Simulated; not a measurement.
HfO₂, before and after

A trial structure of HfO₂ was built thus: sheets of the NbO2 type as a bilayer (elements of the layers in order: HfO2 (NbO2 type), HfO2 (NbO2 type)). A sheet's type names the database crystal that the layer was cut from. Lengths were set from tabulated atomic sizes, so they are only a guess.

The sheet is periodic along a and b; c holds vacuum. Symmetry isn't written into the files.

start.cif

```cif
data_structure
_symmetry_space_group_name_H-M 'P 1'
_symmetry_Int_Tables_number 1
_cell_length_a 3.0607
_cell_length_b 3.0607
_cell_length_c 22.0000
_cell_angle_alpha 90.000
_cell_angle_beta 90.000
_cell_angle_gamma 120.000
_cell_volume 178.48
loop_
_atom_site_label
_atom_site_type_symbol
_atom_site_fract_x
_atom_site_fract_y
_atom_site_fract_z
_atom_site_occupancy
Hf1 Hf 0.66667 0.33333 0.38016 1
Hf2 Hf 0.33333 0.66667 0.61984 1
O1 O 0.00000 0.00000 0.44068 1
O2 O 0.00000 0.00000 0.31963 1
O3 O 0.00000 0.00000 0.55932 1
O4 O 0.00000 0.00000 0.68037 1
```

These are results of DFT PBE+D3(BJ), scalar-relativistic, plane waves, PAW, not measurements. Cutoff 420 eV, Gaussian smearing, Γ-centred meshes. In-plane cell and atoms relax first on a coarse mesh and then on a converged one. The steps can't lower the symmetry of their start. No spin polarisation.

end.cif

```cif
data_structure
_symmetry_space_group_name_H-M 'P 1'
_symmetry_Int_Tables_number 1
_cell_length_a 3.1067
_cell_length_b 3.1067
_cell_length_c 39.6724
_cell_angle_alpha 90.000
_cell_angle_beta 90.000
_cell_angle_gamma 120.000
_cell_volume 331.60
loop_
_atom_site_label
_atom_site_type_symbol
_atom_site_fract_x
_atom_site_fract_y
_atom_site_fract_z
_atom_site_occupancy
Hf1 Hf 0.66667 0.33333 0.20850 1
Hf2 Hf 0.33333 0.66667 0.34605 1
O1 O 0.00000 0.00000 0.23785 1
O2 O 0.00000 0.00000 0.17909 1
O3 O 0.00000 0.00000 0.31669 1
O4 O 0.00000 0.00000 0.37545 1
```

The symmetry stays p-3m1 (No. 72). The area per atom grows by 3.0 %, from 1.4 to 1.4 Å². The shortest distance goes from 2.21 Å (Hf–O) to 2.14 Å (Hf–O). The energy falls by about 0.21 eV/atom (the start's value is from the coarse mesh). The program sets the height of the box itself, so the height of the cell differs between start and end.

```
Layer group                                : p-3m1 (No. 72)
In-plane cell                              : a = 3.107 Å, b = 3.107 Å, γ = 120.0°
Area per atom                              : 1.39 Å²
Thickness between the outermost nuclei     : 7.79 Å
Energy over the elements                   : −2.667 eV/atom
Gap on the 12×12×1 mesh of the 6-atom cell : 1.89 eV
```

The zero of energy is the elements' standard structures at the same level (O₂ as a molecule); no fitted shifts are applied. It lies below the elements, which doesn't yet make it stable against other compounds or structures.

The last run used Gaussian smearing of 0.02 eV. Spin–orbit coupling, which can matter for Hf, is left out. Kohn–Sham gaps at this level usually fall short of measured ones. Symmetry constrained the relaxation, so the result can be a saddle point. In all, the 3 runs took 5.1 min on 1 thread of Arm Neoverse N1, on a shared host.
